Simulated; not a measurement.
## LuNi2Si2 in the ThCr2Si2-type structure: a workflow

**The experiment.** The Crystallography Open Database holds a cell as deposited of tetragonal LuNi2Si2 (space group I4/mmm), temperature not stated (1966): a, c = 3.905, 9.495 Å, 14.48 Å³/atom.

Method: PBE, scalar-relativistic; collinear spin; PAW, 420 eV, Γ-centred 10×10×10 mesh, 0.05 eV Gaussian smearing; PAW files: the program's generated set soft_2.

The start was a prototype's sites filled with these elements; the Crystallography Open Database holds the compound in this structure.

The first cell, 1 % over the database's volume:

```xyz
5
Lattice="-1.9111 1.9111 5.0049 1.9111 -1.9111 5.0049 1.9111 1.9111 -5.0049" Properties=species:S:1:pos:R:3 pbc="T T T"
Lu    0.0000    0.0000    0.0000
Ni    0.0000    1.9111    2.5024
Ni    1.9111    0.0000    2.5024
Si    0.0000    0.0000    3.7436
Si    0.0000    0.0000    6.2661
```

Starting moments (μB, in the order of the atoms): 0.0, 0.8, 0.8, 0.0, 0.0.

The steps in volume:

```csv
run,level,k-mesh,kind,V (Å³/atom),P (GPa),E − E(final) (meV/atom),gap on the mesh (eV)
1,PBE,10×10×10,cell and atoms relaxed,14.59,0.0,0.0,metal
```

Cell and atoms are those of this level's equilibrium.

The final structure (symmetry read at 0.01 Å). Symmetry: I4/mmm, No. 139, tetragonal system. The conventional cell has a = 3.917 Å, b = 3.917 Å, c = 9.508 Å, α = 90.00°, β = 90.00°, γ = 90.00°. Lu (site symmetry 4/mmm) is surrounded by 8 Si at 3.01 Å and 8 Ni at 3.08 Å. Around Ni (site symmetry -4m2) lie 4 Si at 2.29 Å. Around Si (site symmetry 4mm) lie 4 Ni at 2.29 Å and 1 Si at 2.38 Å. (Neighbours are counted to 15 % beyond the shortest distance.)

None of 6 magnetic starts ended more than 0.5 meV/atom under the solution without spin polarisation. At the final geometry the gap, band path included, is zero (metallic) and no site carries a moment. The equation of state gives B0 = 138 GPa and B0′ = 4.1. Against the elements' standard states, run alike and uncorrected, the formation energy is -0.82 eV/atom. The runs in the table took roughly 7 core-minutes.

**Why it comes out so.**

With 69 valence electrons in the calculation's cell and no magnetic order, the bands, two electrons each, can't all be full or empty: band theory demands a metal. (Only strong correlation, outside this picture, could make a Mott insulator of it.)

**Comparison.** The computed cell (3.917, 9.508 Å, 14.59 Å³/atom) differs from the database's by +0.8 % in volume, about +0.3 % in length. PBE usually overestimates volumes by a few per cent.

Spin–orbit coupling, which matters for such heavy elements, is left out.

Hardware used for the timed run behind this: 4 threads of Arm Neoverse V1. The host was shared with other jobs. The program was a development build.
